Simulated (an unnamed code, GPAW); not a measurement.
# YCuS2 with PBE in single-zeta orbitals from a Python script

These are simulated results from GPAW 26.7.0, not measurements. The cell was built from a prototype and was relaxed with r2SCAN in plane waves (unnamed code). It may be hypothetical. All runs are without spin polarisation.

The symmetry is R-3m (No. 166, trigonal); a = 3.896 Å, c = 17.355 Å in the conventional setting, 19.02 Å³ an atom. Around Cu lie 6 S at 2.62 Å; around Y lie 6 S at 2.73 Å; around S lie 3 Cu at 2.62 Å and 3 Y at 2.73 Å.

The basis is minimal: single zeta, one radial function for each shell that the log's basis lists. It describes the filled bands fairly and the empty ones poorly.

The script, run.py:

```python
import json
from ase import Atoms
from gpaw import GPAW, PW, FermiDirac

atoms = Atoms(['Cu', 'Y', 'S', 'S'],
              cell=[[1.948247, 1.124821, 5.785124], [-1.948247, 1.124821, 5.785124], [-0.0, -2.249641, 5.785124]],
              scaled_positions=[[1.0, 0.0, -0.0], [0.5, 0.5, 0.5], [0.255659, 0.255659, 0.255659], [0.744341, 0.744341, 0.744341]],
              pbc=True)
calc = GPAW(mode='lcao', basis='sz(dzp)', h=0.2, xc='PBE', kpts={'size': (6, 6, 6), 'gamma': True},
            occupations=FermiDirac(0.02), maxiter=100, legacy_gpaw=True, txt='gpaw.txt')
atoms.calc = calc
res = {'energy': atoms.get_potential_energy(force_consistent=True)}
res['electrons'] = calc.get_number_of_electrons()
res['k'] = calc.get_ibz_k_points().tolist()
res['levels'] = [calc.get_eigenvalues(kpt=i).tolist() for i in range(len(res['k']))]
points = [[0.0, 0.0, 0.0], [0.5, 0.5, 0.5], [0.80813, 0.19187, 0.5], [0.5, -0.19187, 0.19187], [0.5, 0.0, 0.0], [0.345935, -0.345935, 0.0], [0.654065, 0.0, 0.345935], [0.5, 0.0, 0.5], [0.0, 0.5, 0.5]]
bands = calc.fixed_density(kpts=points, symmetry='off', txt='bands.txt')
res['points'] = [bands.get_eigenvalues(kpt=i).tolist() for i in range(len(points))]
json.dump(res, open('results.json', 'w'))
print('free energy (eV):', round(res['energy'], 5))
```

Command: `python run.py`.

The log gpaw.txt, trimmed of paths, versions and times, then the last line on the terminal. An iter line gives the energy in eV and the logarithms of the changes of orbitals (plane waves alone) and density (c: converged):

```
___ ___ ___ _ _ _
 |   |   |_  | | | |

 | | | | | . | | | |

 |__ |  _|___|_____|  26.7.0
 |___|_|

Input parameters:
  basis: sz(dzp)
  h: 0.2
  kpts: {gamma: True,
         size: (6, 6, 6)}
  maxiter: 100
  mode: lcao
  occupations: {fixmagmom: False,
                name: fermi-dirac,
                width: 0.02}
  xc: PBE

System changes: positions, numbers, cell, pbc, initial_charges, initial_magmoms

Initialize ...

species:
  Cu:
    name:    Copper
    Z:       29.0
    valence: 11
    core:    18
    charge:  0.0  # [|e|]
    compensation charges:
      type: gauss
      rc: 0.33  # [Å]
      lmax: 2
    cutoffs:
      filter: 2.06  # [Å]
      core: 2.43  # [Å]
    projectors
    | kind |    occ | energy [eV] | rcut [Å] |

    |------|--------|-------------|----------|

    |   4s |  1.000 |      -4.609 |    1.164 |

    |   4p |  0.000 |      -0.698 |    1.164 |

    |   3d | 10.000 |      -5.039 |    1.058 |

    |    s |        |      22.603 |    1.164 |

    |    p |        |      26.513 |    1.164 |

    |    d |        |      22.172 |    1.058 |

    LCAO basis set for Cu:
      Name: sz(dzp)
      Number of radial functions: 2
      Number of spherical harmonics: 6
        l=0, rc=8.9688 Bohr: 4s-sz confined orbital
        l=2, rc=5.1719 Bohr: 3d-sz confined orbital
      Number of RI-basis functions 0

  Y:
    name:    Yttrium
    Z:       39.0
    valence: 11
    core:    28
    charge:  0.0  # [|e|]
    compensation charges:
      type: gauss
      rc: 0.40  # [Å]
      lmax: 2
    cutoffs:
      filter: 2.39  # [Å]
      core: 1.70  # [Å]
    projectors
    | kind |    occ | energy [eV] | rcut [Å] |

    |------|--------|-------------|----------|

    |   4s |  2.000 |     -47.973 |    1.328 |

    |   5s |  2.000 |      -4.101 |    1.328 |

    |   4p |  6.000 |     -27.921 |    1.318 |

    |   5p |  0.000 |      -1.441 |    1.318 |

    |   4d |  1.000 |      -2.517 |    1.286 |

    |    d |        |      24.695 |    1.286 |

    LCAO basis set for Y:
      Name: sz(dzp)
      Number of radial functions: 5
      Number of spherical harmonics: 13
        l=0, rc=4.0469 Bohr: 4s-sz confined orbital
        l=0, rc=10.5938 Bohr: 5s-sz confined orbital
        l=1, rc=4.7344 Bohr: 4p-sz confined orbital
        l=1, rc=13.8750 Bohr: 5p-sz confined orbital
        l=2, rc=8.9531 Bohr: 4d-sz confined orbital
      Number of RI-basis functions 0

  S:
    name:    Sulfur
    Z:       16.0
    valence: 6
    core:    10
    charge:  0.0  # [|e|]
    compensation charges:
      type: gauss
      rc: 0.24  # [Å]
      lmax: 2
    cutoffs:
      filter: 1.77  # [Å]
      core: 1.66  # [Å]
    projectors
    | kind |    occ | energy [eV] | rcut [Å] |

    |------|--------|-------------|----------|

    |   3s |  2.000 |     -17.254 |    0.974 |

    |   3p |  4.000 |      -7.008 |    0.979 |

    |    s |        |       9.957 |    0.974 |

    |    p |        |      20.203 |    0.979 |

    |    d |        |       0.000 |    0.900 |

    LCAO basis set for S:
      Name: sz(dzp)
      Number of radial functions: 2
      Number of spherical harmonics: 4
        l=0, rc=5.5156 Bohr: 3s-sz confined orbital
        l=1, rc=6.9375 Bohr: 3p-sz confined orbital
      Number of RI-basis functions 0

Reference energy: -158828.075569  # eV

Spin-paired calculation

Convergence criteria:
 Maximum [total energy] change in last 3 cyles: 0.0005 eV / valence electron
 Maximum integral of absolute [dens]ity change: 0.0001 electrons / valence electron
 Maximum integral of absolute [eigenst]ate change: 4e-08 eV^2 / valence electron
 Maximum number of scf [iter]ations: 100
 (Square brackets indicate name in SCF output, whereas a 'c' in
 the SCF output indicates the quantity has converged.)

Symmetries present (total): 4

  ( 1  0  0)  ( 0  1  0)  ( 0 -1  0)  (-1  0  0)
  ( 0  1  0)  ( 1  0  0)  (-1  0  0)  ( 0 -1  0)
  ( 0  0  1)  ( 0  0  1)  ( 0  0 -1)  ( 0  0 -1)

216 k-points: 6 x 6 x 6 Monkhorst-Pack grid + [1/12,1/12,1/12]
68 k-points in the irreducible part of the Brillouin zone
       k-points in crystal coordinates                weights
   0:     0.00000000    0.00000000    0.00000000          1/216
   1:     0.00000000    0.00000000    0.16666667          2/216
   2:     0.00000000    0.00000000    0.33333333          2/216
   3:     0.00000000    0.00000000    0.50000000          1/216
   4:     0.16666667   -0.16666667    0.00000000          2/216
   5:     0.16666667   -0.16666667    0.16666667          4/216
   6:     0.16666667   -0.16666667    0.33333333          4/216
   7:     0.16666667   -0.16666667    0.50000000          2/216
   8:     0.16666667    0.00000000   -0.33333333          4/216
   9:     0.16666667    0.00000000   -0.16666667          4/216
          ...
  67:     0.50000000    0.50000000    0.50000000          1/216

Wave functions: LCAO
  Diagonalizer: Serial LAPACK
  Atomic Correction: dense with blas
  Data-type: complex

Occupation numbers: Fermi-Dirac:
  width: 0.0200  # eV

Eigensolver
   LCAO using direct dense diagonalizer

Densities:
  Coarse grid: 16*16*16 grid
  Fine grid: 32*32*32 grid
  Total Charge: 0.000000

Density mixing:
  Method: separate
  Backend: msr1
  Linear mixing parameter: 0.05
  old densities: 10
  Width of damping distribution: 1.1
  Damping of long wavelength oscillations: 20

Hamiltonian:
  XC and Coulomb potentials evaluated on a 32*32*32 grid
  Using the PBE Exchange-Correlation functional
  Interpolation: tri-quintic (5. degree polynomial)
  Poisson solver: FastPoissonSolver using
    Stencil: 12*3+1=37 point O(h^6) finite-difference Laplacian
    FFT axes: [np.int64(0), np.int64(1), np.int64(2)]
    FST axes: []

XC parameters: PBE with 2 nearest neighbor stencil

Total number of cores used: 1

Number of atoms: 4
Number of atomic orbitals: 27
Number of bands in calculation: 25
Number of valence electrons: 34
Bands to converge: occupied
Positions:
   0 Cu     1.948247    1.124821    5.785124    ( 0.0000,  0.0000,  0.0000)
   1 Y      0.000000    0.000001    8.677686    ( 0.0000,  0.0000,  0.0000)
   2 S      0.000000    0.000000    4.437057    ( 0.0000,  0.0000,  0.0000)
   3 S     -0.000000    0.000001   12.918315    ( 0.0000,  0.0000,  0.0000)

Unit cell:
           periodic     x           y           z      points  spacing
  1. axis:    yes    1.948247    1.124821    5.785124    16     0.2070
  2. axis:    yes   -1.948247    1.124821    5.785124    16     0.2070
  3. axis:    yes   -0.000000   -2.249641    5.785124    16     0.2070

  Lengths:   6.207137   6.207137   6.207137
  Angles:   36.585466  36.585466  36.585472

Effective grid spacing dv^(1/3) = 0.2648

iter:   1   -17.081488        c
iter:   2   -16.994068        c -1.31
iter:   3   -16.732074        c -1.34
iter:   4   -16.746177        c -1.88
iter:   5   -16.696411        c -2.07
iter:   6   -16.694787        c -2.81
iter:   7   -16.694631c       c -3.55
iter:   8   -16.694586c       c -3.55
iter:   9   -16.694586c       c -4.54c

Converged after 9 iterations.

Energy contributions relative to reference atoms: (reference = -158828.075569)

Kinetic:        +61.210451
Potential:      -56.804091
External:        +0.000000
XC:             -24.367913
Entropy (-ST):   -0.000000
Local:           +3.266967
SIC:             +0.000000
--------------------------
Free energy:    -16.694586
Extrapolated:   -16.694586

Showing only first 2 kpts
 Kpt  Band  Eigenvalues  Occupancy
  0    15      7.16287    2.00000
  0    16      7.16363    2.00000
  0    17      9.66705    0.00000
  0    18      9.90448    0.00000

  1    15      7.30305    2.00000
  1    16      7.67549    2.00000
  1    17      9.73244    0.00000
  1    18     10.16860    0.00000

Fermi level: 8.54483

Gap: 0.984 eV
Transition (v -> c):
  (s=0, k=67, n=16, [0.50, 0.50, 0.50]) -> (s=0, k=64, n=17, [0.50, 0.50, 0.00])
Direct/indirect transitions are different
Direct gap: 1.348 eV
Transition at: (s=0, k=64, n=16, [0.50, 0.50, 0.00])

free energy (eV): -16.69459
```

The gap in the log is over the mesh alone; results.json adds the listed points. PBE in single-zeta orbitals gives a gap of 0.98 eV. On the same cell, plane-wave PBE (unnamed code, 8×8×8 k points and the special points) gives a gap of 1.21 eV and r2SCAN a gap of 1.44 eV; on shared hosts these took about 5.2 and 13 core-seconds on the 4-atom cell. Semilocal gaps usually lie below measured ones.
